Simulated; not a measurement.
Input

```yaml
crystal:
  lattice:
    - [-1.4003306342, 1.4003306342, 1.4003306342]
    - [1.4003306342, -1.4003306342, 1.4003306342]
    - [1.4003306342, 1.4003306342, -1.4003306342]
  atoms:
    - { symbol: Ni, position: [0.0, 0.0, 0.0], spin: 0.585 }
hamiltonian:
  xc: pbe
  pseudopotentials:
    kind: paw
    paw:
      Ni: "pseudopotentials/Ni.paw"
basis:
  ecutwfc: 420
  fft_grid_basis: typed
kpoints:
  mp_grid: { grid: [26, 26, 26], shift: [0, 0, 0] }
magnetization:
  spin_polarized: true
scf:
  occupations: { method: fermi_dirac, width: 0.05 }
output:
  write_density: true
  write_potential: true
  elf: true
  volumetric_format: npy
```

Output

```
Engine: dft, x86_64-unknown-linux-gnu
Pseudopotentials: kind: paw
Pseudopotential: Ni, paw, valence charge 18, recommended cutoff 420 eV (normal) 
Functional definition: PBE
  parameter kappa = 0.804
  parameter beta = 0.06672455060314922
  exchange = pbe_x(kappa = kappa, mu = beta*pi^2/3)
  correlation = pbe_c(beta = beta)
Crystal: 1 atoms, lattice volume = 10.984 Å³
Basis set: ecut = 420 eV, 201 PW (Γ)
Bands: 14, of which v1, the nominal top of the filled ones, is band 9 counted from 1 (8 counted from 0)
Symmetry: 48 space group operations
Space group: Im-3m (ITA 229), of the structure as read, at distance tolerance 2.2e-5 Å
Magnetic group: BNS 229.140 (UNI 1642), of the structure as read, at distance tolerance 2.2e-5 Å
k-points: 511 of 17576
Non-local potential: Ni, projectors of the file, l = 0: 3, l = 1: 2, l = 2: 3, l = 3: 1
PAW form: soft (Blöchl's): semilocal exchange-correlation on the pseudo side does not see the compensation charge
PAW one-centre angular grid: Ni, 590 points (default); XC on 64 Gauss nodes
Initial density: superposition of atomic densities (chi_scale 0.1, normalization cell)
Starting moments: Σ|m| = 0.585 μB on 1 of 1 site
Initial wavefunctions: pseudopotential atomic-orbital guess
Functional: x = pbe(κ = 0.804, μ = 0.2195149727645171), c = pbe(β = 0.06672455060314922)
iter 1 solved again at ethr=2.92e-3 eV; its pass at ethr=3.10e-3 eV (dr2=5.26e-1 eV) is discarded
SCF iter   1: F=—  HF=-5838.795217 eV  |F-HF|=—  |Δ(HF+E_count)|=         —  Δρ=8.19e-2 (↑1.22e-2 ↓8.19e-2)  dr2=5.31e-1  dr2_m=1.50e-1  M=0.728 μB ∫|m|=0.764 μB  β_m=0.30  ethr=2.92e-3  ⟨swp⟩=1.0  Hψ=96974  notcnv=0
Mixer restart at iter 1: flushing history
SCF iter   2: F=—  HF=-5838.741135 eV  |F-HF|=—  |Δ(HF+E_count)|=   5.41e-2  Δρ=5.31e-2 (↑5.31e-2 ↓1.93e-2)  dr2=2.54e-1  dr2_m=3.54e-2  M=0.659 μB ∫|m|=0.703 μB  β_m=0.26  ethr=2.92e-3  ⟨swp⟩=2.3  Hψ=24069  notcnv=0
SCF iter   3: F=—  HF=-5838.960512 eV  |F-HF|=—  |Δ(HF+E_count)|=   2.19e-1  Δρ=2.67e-2 (↑2.67e-2 ↓9.59e-3)  dr2=2.59e-2  dr2_m=2.41e-2  M=0.656 μB ∫|m|=0.703 μB  β_m=0.53  ethr=1.41e-3  ⟨swp⟩=2.0  Hψ=26697  notcnv=0  defer=467
SCF iter   4: F=—  HF=-5839.505933 eV  |F-HF|=—  |Δ(HF+E_count)|=   5.45e-1  Δρ=1.85e-2 (↑1.42e-2 ↓1.85e-2)  dr2=6.53e-2  dr2_m=1.35e-3  M=0.592 μB ∫|m|=0.653 μB  β_m=0.80  ethr=1.44e-4  ⟨swp⟩=2.8  Hψ=27120  notcnv=0  defer=473
SCF iter   5: F=—  HF=-5839.627300 eV  |F-HF|=—  |Δ(HF+E_count)|=   1.21e-1  Δρ=7.10e-3 (↑4.74e-3 ↓7.10e-3)  dr2=8.69e-3  dr2_m=1.99e-4  M=0.564 μB ∫|m|=0.631 μB  β_m=0.84  ethr=1.44e-4  ⟨swp⟩=2.4  Hψ=27426  notcnv=0  defer=475
SCF iter   6: F=—  HF=-5839.628069 eV  |F-HF|=—  |Δ(HF+E_count)|=   7.69e-4  Δρ=4.13e-4 (↑4.13e-4 ↓2.01e-4)  dr2=1.86e-5  dr2_m=3.32e-6  M=0.561 μB ∫|m|=0.628 μB  β_m=0.92  ethr=4.83e-5  ⟨swp⟩=2.1  Hψ=24741  notcnv=0  defer=520
SCF iter   7: F=—  HF=-5839.628067 eV  |F-HF|=—  |Δ(HF+E_count)|=   2.22e-6  Δρ=2.94e-4 (↑7.57e-5 ↓2.94e-4)  dr2=8.59e-6  dr2_m=1.60e-6  M=0.561 μB ∫|m|=0.628 μB  β_m=0.96  ethr=1.03e-7  ⟨swp⟩=2.2  Hψ=23011  notcnv=0  defer=520
SCF iter   8: F=—  HF=-5839.628070 eV  |F-HF|=—  |Δ(HF+E_count)|=   2.71e-6  Δρ=1.00e-4 (↑1.61e-5 ↓1.00e-4)  dr2=6.94e-7  dr2_m=2.66e-7  M=0.561 μB ∫|m|=0.628 μB  β_m=0.97  ethr=4.77e-8  ⟨swp⟩=1.6  Hψ=16648  notcnv=0  defer=520
SCF iter   9: F=—  HF=-5839.628070 eV  |F-HF|=—  |Δ(HF+E_count)|=   1.44e-7  Δρ=2.31e-5 (↑3.64e-6 ↓2.31e-5)  dr2=3.72e-8  dr2_m=1.32e-8  M=0.561 μB ∫|m|=0.628 μB  β_m=0.99  ethr=3.86e-9  ⟨swp⟩=1.8  Hψ=17222  notcnv=0  defer=520
SCF iter  10: F=-5839.628070 eV  HF=-5839.628070 eV  |F-HF|=1.45e-9  |Δ(HF+E_count)|=   5.57e-9  Δρ=2.59e-6 (↑2.59e-6 ↓2.52e-6)  dr2=1.71e-9  dr2_m=1.87e-12  M=0.561 μB ∫|m|=0.628 μB  ethr=2.07e-10  ⟨swp⟩=3.3  Hψ=45573  notcnv=0
SCF 1 converged in 10 iterations: F = -5839.628070 eV  dr2 = 1.71e-9
SCF converged after 10 iterations
Magnetization: 0.5610 μB (9.2805 up, 8.7195 down)
Absolute magnetization: 0.6281 μB (∫|ρ↑−ρ↓|, with the PAW one-centre terms)
Spin contamination: 0.0058 ħ² per cell (⟨S²⟩ above its minimum at these occupations)
Per-site moments (μB) at R_I (Å): [(0.5918255993242556, 1.0004955699046887)]
Free energy (F): -5839.628070 eV
Harris-Foulkes:  -5839.628070 eV  (|F-HF|=1.45e-9)
Internal energy: -5839.615198 eV  (E = F + TS)
E sigma→0 (E₀):  -5839.621634 eV
Entropy (-TS):   -0.012872 eV (-12.872 meV/atom)
Fermi energy:    17.832355 eV
--- Per-component energies (eV) ---
  E_band       = -286.543205
  E_kinetic    = 282.241007
  E_local      = -3454.591676  (includes V_loc(G=0)·N_el)
  E_nonlocal   = 636.606380
  E_hartree    = 1442.447949
  E_xc         = -84.630160
  E_vxc        = -109.120026  (∫ρ·V_xc dr)
  E_paw        = -1630.478371  (= ΣΔE_a)
  E_vpaw       = -526.578475  (= ΣTr[D̂ρ^β])
  E_aug_tail   = 0.000507  (compensation charges beyond the density's cutoff)
  E_ewald      = -3031.210835
  E_smearing   = -0.012872  (= −TS)
  E_closure    = -0.000000  (closes the sum)
  Σ components = -5839.628070   (vs F -5839.628070, Δ=0.00e0)
--- Band table (eV; the first three rows and the last of 1022) ---
  k-point 0 ↑: bands = ["-85.5550", "-45.8173", "-45.8173", "-45.8173", "8.9049", "15.5412", "15.5412", "15.5412", "16.9561", "16.9561", "43.9611", "43.9611", "43.9611", "48.6237"]
  k-point 1 ↑: bands = ["-85.5545", "-45.8205", "-45.8184", "-45.8173", "8.9660", "15.5272", "15.5405", "15.5689", "16.9415", "16.9571", "43.4079", "43.8483", "43.8632", "48.0473"]
  k-point 2 ↑: bands = ["-85.5530", "-45.8299", "-45.8217", "-45.8172", "9.1479", "15.4863", "15.5371", "15.6512", "16.9014", "16.9605", "42.0369", "43.4619", "43.6063", "47.0966"]
  k-point 510 ↓: bands = ["-84.7568", "-45.2644", "-45.2644", "-45.2644", "13.9985", "13.9985", "18.3283", "18.3283", "18.3283", "27.4998", "27.4998", "27.4998", "33.4088", "33.4088"]
```

Launched by

```sh
dft run input.yaml --threads 1 --pin off --max-ram 3584MiB --backend cpu --events-out ev --progress --plain --runs-dir out
```

On 1 thread of Intel(R) Xeon(R) Platinum 8259CL CPU @ 2.50GHz (Skylake/Cascade Lake) (shared host) this took about 27 s of wall time and 27 s of CPU time.
